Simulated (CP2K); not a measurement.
# AlCl (Fm-3m) in CP2K: notebook, part 2 of 2

CP2K 2026.2.

### 4 Single point, PBE

alcl_scf.inp reads:

```
&GLOBAL
  PROJECT alcl_scf
  RUN_TYPE ENERGY_FORCE
  PRINT_LEVEL LOW
&END GLOBAL
&FORCE_EVAL
  METHOD QS
  STRESS_TENSOR ANALYTICAL
  &DFT
    BASIS_SET_FILE_NAME BASIS_MOLOPT_UZH
    POTENTIAL_FILE_NAME POTENTIAL_UZH
    &MGRID
      CUTOFF 450
      REL_CUTOFF 60
      NGRIDS 4
    &END MGRID
    &QS
      METHOD GPW
      EPS_DEFAULT 1.0E-9
    &END QS
    &KPOINTS
      SCHEME MONKHORST-PACK 8 8 8
      GAMMA_CENTERED T
      SYMMETRY T
      SYMMETRY_BACKEND SPGLIB
    &END KPOINTS
    &SCF
      SCF_GUESS ATOMIC
      EPS_SCF 1.0E-6
      MAX_SCF 100
      ADDED_MOS 10
      CHOLESKY OFF
      EPS_EIGVAL 1.0E-7
      &DIAGONALIZATION ON
        ALGORITHM STANDARD
      &END DIAGONALIZATION
      &MIXING ON
        METHOD BROYDEN_MIXING
        ALPHA 0.4
        BETA 1.5
        NBUFFER 8
      &END MIXING
      &SMEAR ON
        METHOD FERMI_DIRAC
        ELECTRONIC_TEMPERATURE 580.23
      &END SMEAR
    &END SCF
    &XC
      &XC_FUNCTIONAL PBE
      &END XC_FUNCTIONAL
    &END XC
    &PRINT
      &KPOINTS ON
      &END KPOINTS
      &MULLIKEN ON
      &END MULLIKEN
      &MO ON
        ENERGIES T
        OCCUPATION_NUMBERS T
        &EACH
          QS_SCF 0
        &END EACH
        ADD_LAST NUMERIC
      &END MO
      &LOWDIN ON
      &END LOWDIN
      &HIRSHFELD ON
        SHAPE_FUNCTION DENSITY
      &END HIRSHFELD
    &END PRINT
  &END DFT
  &SUBSYS
    &CELL
      A 4.0285779118 0.0000000000 0.0000000000
      B 2.0142889559 3.4888508128 0.0000000000
      C 2.0142889559 1.1629502709 3.2893200910
      PERIODIC XYZ
    &END CELL
    &COORD
      Al  4.0285779118 2.3259005418 1.6446600455
      Cl  0.0000000000 0.0000000000 0.0000000000
    &END COORD
    &KIND Al
      BASIS_SET DZVP-MOLOPT-PBE-GTH-q3
      POTENTIAL GTH-PBE-q3
    &END KIND
    &KIND Cl
      BASIS_SET DZVP-MOLOPT-PBE-GTH-q7
      POTENTIAL GTH-PBE-q7
    &END KIND
    &PRINT
      &ATOMIC_COORDINATES ON
      &END ATOMIC_COORDINATES
      &CELL ON
      &END CELL
    &END PRINT
  &END SUBSYS
  &PRINT
    &FORCES ON
    &END FORCES
    &STRESS_TENSOR ON
    &END STRESS_TENSOR
  &END PRINT
&END FORCE_EVAL
```

Potentials or basis: POTENTIAL_UZH Al GTH-PBE-q3, Cl GTH-PBE-q7; DZVP-MOLOPT-PBE-GTH basis.

On the command line:

```console
> OMP_NUM_THREADS=1 cp2k.psmp -i alcl_scf.inp -o alcl_scf.out
```

alcl_scf.out:

```text

 CP2K| version string:                                       CP2K version 2026.2
 CP2K| Input file name                                              alcl_scf.inp

 GLOBAL| Force Environment number                                              1
 GLOBAL| Basis set file name                                    BASIS_MOLOPT_UZH
 GLOBAL| Potential file name                                       POTENTIAL_UZH
 GLOBAL| MM Potential file name                                     MM_POTENTIAL
 GLOBAL| Coordinate file name                                      __STD_INPUT__
 GLOBAL| Method name                                                        CP2K
 GLOBAL| Project name                                                   alcl_scf
 GLOBAL| Run type                                                   ENERGY_FORCE
 GLOBAL| FFT library                                                       FFTW3
 GLOBAL| Diagonalization library                                       ScaLAPACK
 GLOBAL| Cholesky decomposition library                                ScaLAPACK
 GLOBAL| DGEMM library                                                      BLAS
 GLOBAL| Direct generalized diagonalization requested                          F
 GLOBAL| Matrix multiplication library                                 ScaLAPACK
 GLOBAL| Global print level                                                  LOW
 GLOBAL| Total number of message passing processes                             1
 GLOBAL| Number of threads for this process                                    1
 GLOBAL| CPU model name                                                  UNKNOWN

 CELL| Volume [angstrom^3]:                                            46.231747
 CELL| Vector a [angstrom]:       4.029     0.000     0.000   |a| =     4.028578
 CELL| Vector b [angstrom]:       2.014     3.489     0.000   |b| =     4.028578
[... 466 lines left out ...]

 !-----------------------------------------------------------------------------!

 !-----------------------------------------------------------------------------!
                           Hirshfeld Charges

  #Atom  Element  Kind  Ref Charge     Population                    Net charge
      1       Al     1       3.000          2.880                         0.120
      2       Cl     2       7.000          7.120                        -0.120

  Total Charge                                                           -0.000
 !-----------------------------------------------------------------------------!

 LOWDIN POPULATION ANALYSIS

 #  Atom  Element  Kind  Atomic population                           Net charge
       1     Al       1          2.658925                              0.341075
       2     Cl       2          7.341075                             -0.341075
 # Total charge                             10.000000                  0.000000

 ENERGY| Total FORCE_EVAL ( QS ) energy [hartree]            -17.051448169812229

 FORCES| Atomic forces [hartree/bohr]
 FORCES|   Atom     x               y               z               |f|
 FORCES|      1  6.89189318E-14 -3.35822206E-12  4.47718071E-14   3.35922755E-12
 FORCES|      2 -7.50250736E-14  3.35532340E-12 -4.41159763E-14   3.35645201E-12
 FORCES| Sum    -6.10614180E-15 -2.89866599E-15  6.55830770E-16
 FORCES| Total atomic force                                       6.79097535E-15

 STRESS| Analytical stress tensor [bar]
 STRESS|                        x                   y                   z
 STRESS|      x        5.70960819257E+04   2.24879149162E-01   1.41102636605E-01
 STRESS|      y        2.24879149162E-01   5.70929376389E+04  -2.46648835886E+00
 STRESS|      z        1.41102636605E-01  -2.46648835886E+00   5.70940325594E+04
 STRESS| 1/3 Trace                                             5.70943507080E+04
 STRESS| Determinant                                           1.86114158946E+14

 STRESS| Eigenvectors and eigenvalues of the analytical stress tensor [bar]
 STRESS|                        1                   2                   3
 STRESS| Eigenvalues   5.70909450465E+04   5.70960016116E+04   5.70961054660E+04
 STRESS|      x          -0.051269608988      0.309927360153      0.949376879128
 STRESS|      y           0.779131923562     -0.582282838535      0.232164040358
 STRESS|      z           0.624759852168      0.751592793590     -0.211620886828
```

What came out:

```yaml
Free_energy: -463.9935 eV
Pressure: 5.7 GPa
Band_gap_on_the_k_mesh: 0.50 eV, direct
Mulliken_charges: Al +0.42; Cl -0.42 e
Hirshfeld_charges: Al +0.12; Cl -0.12 e
```

Caveat: Mulliken charges move with the basis; the basis of atomic orbitals isn't converged, which shifts pressures, moduli and gaps. A k mesh can miss the band edges.

### 5 Single point, PBE

Changes to alcl_scf.inp since step 4:

```diff
@@ -9,3 +9,3 @@
   &DFT
-    BASIS_SET_FILE_NAME BASIS_MOLOPT_UZH
+    BASIS_SET_FILE_NAME BASIS_ccGRB_UZH
     POTENTIAL_FILE_NAME POTENTIAL_UZH
@@ -83,3 +83,3 @@
     &KIND Al
-      BASIS_SET DZVP-MOLOPT-PBE-GTH-q3
+      BASIS_SET ccGRB-D-q3
       POTENTIAL GTH-PBE-q3
@@ -87,3 +87,3 @@
     &KIND Cl
-      BASIS_SET DZVP-MOLOPT-PBE-GTH-q7
+      BASIS_SET ccGRB-D-q7
       POTENTIAL GTH-PBE-q7
```

Potentials or basis: POTENTIAL_UZH Al GTH-PBE-q3, Cl GTH-PBE-q7; ccGRB-D basis.

On the command line:

```console
> OMP_NUM_THREADS=1 cp2k.psmp -i alcl_scf.inp -o alcl_scf.out
```

alcl_scf.out:

```text

 CP2K| version string:                                       CP2K version 2026.2
 CP2K| Input file name                                              alcl_scf.inp

 GLOBAL| Force Environment number                                              1
 GLOBAL| Basis set file name                                     BASIS_ccGRB_UZH
 GLOBAL| Potential file name                                       POTENTIAL_UZH
 GLOBAL| MM Potential file name                                     MM_POTENTIAL
 GLOBAL| Coordinate file name                                      __STD_INPUT__
 GLOBAL| Method name                                                        CP2K
 GLOBAL| Project name                                                   alcl_scf
 GLOBAL| Run type                                                   ENERGY_FORCE
 GLOBAL| FFT library                                                       FFTW3
[... 6 lines left out ...]
 GLOBAL| Total number of message passing processes                             1
 GLOBAL| Number of threads for this process                                    1
 GLOBAL| CPU model name                                                  UNKNOWN

 CELL| Volume [angstrom^3]:                                            46.231747
 CELL| Vector a [angstrom]:       4.029     0.000     0.000   |a| =     4.028578
 CELL| Vector b [angstrom]:       2.014     3.489     0.000   |b| =     4.028578
 CELL| Vector c [angstrom]:       2.014     1.163     3.289   |c| =     4.028578
 CELL| Angle (b,c), alpha [degree]:                                    60.000000
 CELL| Angle (a,c), beta  [degree]:                                    60.000000
 CELL| Angle (a,b), gamma [degree]:                                    60.000000
 CELL| Numerically orthorhombic:                                              NO
 CELL| Periodicity                                                           XYZ

 CELL_REF| Volume [angstrom^3]:                                        46.231747
 CELL_REF| Vector a [angstrom     4.029     0.000     0.000   |a| =     4.028578
 CELL_REF| Vector b [angstrom     2.014     3.489     0.000   |b| =     4.028578
 CELL_REF| Vector c [angstrom     2.014     1.163     3.289   |c| =     4.028578
 CELL_REF| Angle (b,c), alpha [degree]:                                60.000000
 CELL_REF| Angle (a,c), beta  [degree]:                                60.000000
 CELL_REF| Angle (a,b), gamma [degree]:                                60.000000
 CELL_REF| Numerically orthorhombic:                                          NO
 CELL_REF| Periodicity                                                       XYZ
[... 11 lines left out ...]
  Total number of            - Atomic kinds:                                   2
                             - Atoms:                                          2
                             - Shell sets:                                     4
                             - Shells:                                        10
                             - Primitive Cartesian functions:                 10
                             - Cartesian basis functions:                     28
                             - Spherical basis functions:                     26

  Maximum angular momentum of- Orbital basis functions:                        2
                             - Local part of the GTH pseudopotential:          0
                             - Non-local part of the GTH pseudopotential:      2

 MODULE QUICKSTEP: ATOMIC COORDINATES IN ANGSTROM

   Atom Kind Element         X             Y             Z       Z(eff)     Mass
      1    1 Al   13      4.028578      2.325901      1.644660   3.0000  26.9815
      2    2 Cl   17      0.000000      0.000000      0.000000   7.0000  35.4530

 SCF PARAMETERS         Density guess:                                    ATOMIC
                        --------------------------------------------------------
                        max_scf:                                             100
[... 7 lines left out ...]
                        --------------------------------------------------------
                        level_shift [a.u.]:                             0.000000
[... 87 lines left out ...]
  Core density on regular grids:                9.9999999863       -0.0000000137
  Total charge density on r-space grids:        0.0000000006
  Total charge density g-space grids:           0.0000000006

  Overlap energy of the core charge distribution:               0.00000000000000
  Self energy of the core charge distribution:                -39.34345050389845
  Core Hamiltonian energy:                                      8.93928376464365
  Hartree energy:                                              17.01678485683114
  Exchange-correlation energy:                                 -3.65614696560084
  Electronic entropic energy:                                  -0.00003283035606
  Fermi energy:                                                 0.19268225796244

  Total energy:                                               -17.04356167837968
  Total energy (extrapolated to T->0):                        -17.04354526320165

 MO| EIGENVALUES AND OCCUPATION NUMBERS FOR K POINT 1
 MO|
 MO|  Index      Eigenvalue [a.u.]        Eigenvalue [eV]             Occupation
 MO|      1              -0.448501             -12.204329               2.000000
 MO|      2              -0.100290              -2.729027               2.000000
 MO|      3              -0.004073              -0.110834               2.000000
 MO|      4              -0.004073              -0.110832               2.000000
 MO|      5               0.152013               4.136486               2.000000
 MO|      6               0.235215               6.400523               0.000000
 MO|      7               0.278574               7.580387               0.000000
 MO|      8               0.278577               7.580473               0.000000
 MO|      9               0.455971              12.407606               0.000000
 MO|     10               0.537649              14.630168               0.000000
 MO|     11               0.537718              14.632060               0.000000
 MO|     12               0.702595              19.118593               0.000000
 MO|     13               0.702596              19.118603               0.000000
[... 270 lines left out ...]
 MO|      4              -0.012990              -0.353463               2.000000
 MO|      5               0.138871               3.778875               2.000000
 MO|      6               0.233159               6.344579               0.000000
 MO|      7               0.292473               7.958608               0.000000
 MO|      8               0.301029               8.191420               0.000000
 MO|      9               0.433902              11.807087               0.000000
 MO|     10               0.544211              14.808740               0.000000
 MO|     11               0.577038              15.702006               0.000000
 MO|     12               0.617477              16.802393               0.000000
 MO|     13               0.702165              19.106870               0.000000
 MO|     14               0.780345              21.234271               0.000000
 MO|     15               0.857687              23.338852               0.000000
 MO| Sum:                                                              10.000000
 MO| E(Fermi):            0.192682 a.u.          5.243151 eV

 [... the levels of further k-points ...]

 !-----------------------------------------------------------------------------!
                     Mulliken Population Analysis

 #  Atom  Element  Kind  Atomic population                           Net charge
       1     Al       1          2.657440                              0.342560
       2     Cl       2          7.342560                             -0.342560
 # Total charge                             10.000000                  0.000000

 !-----------------------------------------------------------------------------!

 !-----------------------------------------------------------------------------!
                           Hirshfeld Charges

  #Atom  Element  Kind  Ref Charge     Population                    Net charge
      1       Al     1       3.000          2.886                         0.114
      2       Cl     2       7.000          7.114                        -0.114

  Total Charge                                                           -0.000
 !-----------------------------------------------------------------------------!

 LOWDIN POPULATION ANALYSIS

 #  Atom  Element  Kind  Atomic population                           Net charge
       1     Al       1          3.450062                             -0.450062
       2     Cl       2          6.549938                              0.450062
 # Total charge                             10.000000                  0.000000

 ENERGY| Total FORCE_EVAL ( QS ) energy [hartree]            -17.043561796079800

 FORCES| Atomic forces [hartree/bohr]
 FORCES|   Atom     x               y               z               |f|
 FORCES|      1  5.22711909E-14 -2.07871780E-12  7.12337022E-14   2.08059467E-12
 FORCES|      2 -6.37198395E-14  2.07613082E-12 -7.45443054E-14   2.07844563E-12
 FORCES| Sum    -1.14486486E-14 -2.58697615E-15 -3.31060323E-15
 FORCES| Total atomic force                                       1.21952488E-14

 STRESS| Analytical stress tensor [bar]
 STRESS|                        x                   y                   z
 STRESS|      x        7.40262104157E+04   5.04178969253E-01  -2.58007965558E-01
 STRESS|      y        5.04178969253E-01   7.40279974407E+04  -5.46620132530E-01
 STRESS|      z       -2.58007965558E-01  -5.46620132530E-01   7.40279835363E+04
 STRESS| 1/3 Trace                                             7.40273971309E+04
 STRESS| Determinant                                           4.05674246597E+14

 STRESS| Eigenvectors and eigenvalues of the analytical stress tensor [bar]
 STRESS|                        1                   2                   3
 STRESS| Eigenvalues   7.40260709491E+04   7.40274629300E+04   7.40286575136E+04
 STRESS|      x           0.969732220621      0.111097818630      0.217432046823
 STRESS|      y          -0.235789039834      0.657399309645      0.715702226050
 STRESS|      z           0.063426721374      0.745307602520     -0.663696940359
```

Results:

```yaml
Free_energy: -463.7789 eV
Pressure: 7.4 GPa
Band_gap_on_the_k_mesh: 0.11 eV, direct
Mulliken_charges: Al +0.34; Cl -0.34 e
Hirshfeld_charges: Al +0.11; Cl -0.11 e
```

Levels at points of the mesh, in eV from the valence-band top:
```csv
k point,band 2,band 3,band 4,band 5,band 6,band 7,band 8,band 9
"(0.00, 0.00, 0.00)",-5.16,-5.16,-5.16,-4.42,5.03,5.03,5.03,5.95
"(0.00, 0.00, 0.50)",-8.19,-5.32,-5.32,0.00,0.11,2.16,2.16,7.46
"(0.00, 0.50, 0.50)",-7.33,-5.99,-5.99,-3.73,3.03,3.64,4.70,4.70
```

Caveat: Mulliken charges move with the basis; the basis of atomic orbitals isn't converged, which shifts pressures, moduli and gaps. PBE gaps usually lie below the measured ones, often by a third to a half.

### 6 Overview

| potentials or basis | ADDED_MOS | gap on the mesh (eV) | pressure (GPa) |
| --- | --- | --- | --- |
| GTH_POTENTIALS Al GTH-PBE-q3, Cl GTH-PBE-q7; SZV-MOLOPT-SR-GTH basis | [3] | 0.14 | 12.3 |
| GTH_POTENTIALS Al GTH-PBE-q3, Cl GTH-PBE-q7; DZVP-MOLOPT-SR-GTH basis | [10] | 0.51 | 5.7 |
| POTENTIAL_UZH Al GTH-PBE-q3, Cl GTH-PBE-q7; DZVP-MOLOPT-PBE-GTH basis | [10] | 0.50 | 5.7 |
| POTENTIAL_UZH Al GTH-PBE-q3, Cl GTH-PBE-q7; ccGRB-D basis | [10] | 0.11 | 7.4 |

Alike in all rows: task single point; level PBE; no spin polarisation; cell as given; k mesh 8 × 8 × 8; smearing fermi-dirac 0.05 eV.

Caveats: the basis of atomic orbitals isn't converged, which shifts pressures, moduli and gaps; a minimal basis gives rough bond lengths, pressures and levels (some runs).

Absolute energies hang on the potentials; compare differences alone.
